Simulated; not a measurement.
# TlF: a single-point run

The task is a single-point run on TlF. The structure is shown as the input types it.

Program: an electronic-structure code. Level of theory: DFT, PBEsol, PAW with the program's default frozen-core files, scalar-relativistic. These are calculated values, not measurements.

1 further run of the same task is left out (it didn't finish).

## Step 1: Starting point

It takes space group Fm-3m (No. 225, cubic). The conventional cell has a = 3.316 Å, b = 3.316 Å, c = 3.316 Å, α = 90.00°, β = 90.00°, γ = 90.00°. Tl (site symmetry m-3m) has 6 F at 1.66 Å as nearest neighbours. F (site symmetry m-3m) has 6 Tl at 1.66 Å as nearest neighbours.

As a file:

```cif
data_structure
_symmetry_space_group_name_H-M 'Fm-3m'
_symmetry_Int_Tables_number 225
_cell_length_a 3.3157
_cell_length_b 3.3157
_cell_length_c 3.3157
_cell_angle_alpha 90.000
_cell_angle_beta 90.000
_cell_angle_gamma 90.000
_cell_volume 36.45
loop_
_atom_site_label
_atom_site_type_symbol
_atom_site_symmetry_multiplicity
_atom_site_Wyckoff_symbol
_atom_site_fract_x
_atom_site_fract_y
_atom_site_fract_z
_atom_site_occupancy
Tl1 Tl 4 a 0.00000 0.00000 0.00000 1
F1 F 4 b 0.00000 0.50000 0.00000 1
```

## Step 2: Running it

Contents of input.yaml:

```yaml
crystal:
  lattice:
    - [-1.17223189, 1.17223189, 1.65790928]
    - [1.17223189, -1.17223189, 1.65790928]
    - [1.17223189, 1.17223189, -1.65790928]
  atoms:
    - { symbol: Tl, position: [0.0, 0.0, 0.0] }
    - { symbol: F, position: [0.5, 0.5, 0.0] }
kpoints:
  mp_grid: { grid: [10, 10, 10] }
  band_path:
    path:
      - [0.0, 0.0, 0.0]
      - [0.0, 0.0, 0.5]
      - [0.25, 0.25, 0.25]
      - [0.0, 0.5, 0.0]
      - [0.0, 0.0, 0.0]
      - [0.5, 0.5, -0.5]
      - [0.3749814461, 0.6250185539, -0.3749814461]
      - [-0.3749814461, 0.3749814461, 0.3749814461]
      - [0.0, 0.0, 0.0]
    npoints: 6
scf:
  occupations: { method: fermi_dirac, width: 0.03 }
  max_iter: 75
hamiltonian:
  xc: pbesol
  pseudopotentials: { kind: paw }
output:
  forces: true
  stress: true
  eigenvalues: true
  efg: { contact_densities: true }
  populations: true
```

Started as:

```bash
$ dft run input.yaml --threads 1 --pin off --max-ram 2048MiB --backend cpu --events-out ev --progress --plain --runs-dir out
```

Q: Will this input give a usable result? If not, why, and what should change?

The run converged and reported no error, with warnings (gradients without spin orbit). It gives a pressure of 2397 GPa, which is large; a structure far from rest gives such values too, whatever the setting.

All distances are much too short, so cores begin to overlap. The shortest distance in the input is 1.66 Å, between atoms 1 (Tl) and 2 (F).

The cure: use the intended lattice or bond lengths.

Timing: of two timed runs behind this (inputs of 2 atoms), the shorter took 3 s of wall time and the longer 3.1 s, on one thread of Intel Xeon Platinum 8581C (Emerald Rapids). The hosts were shared with other jobs. The program was a development build.
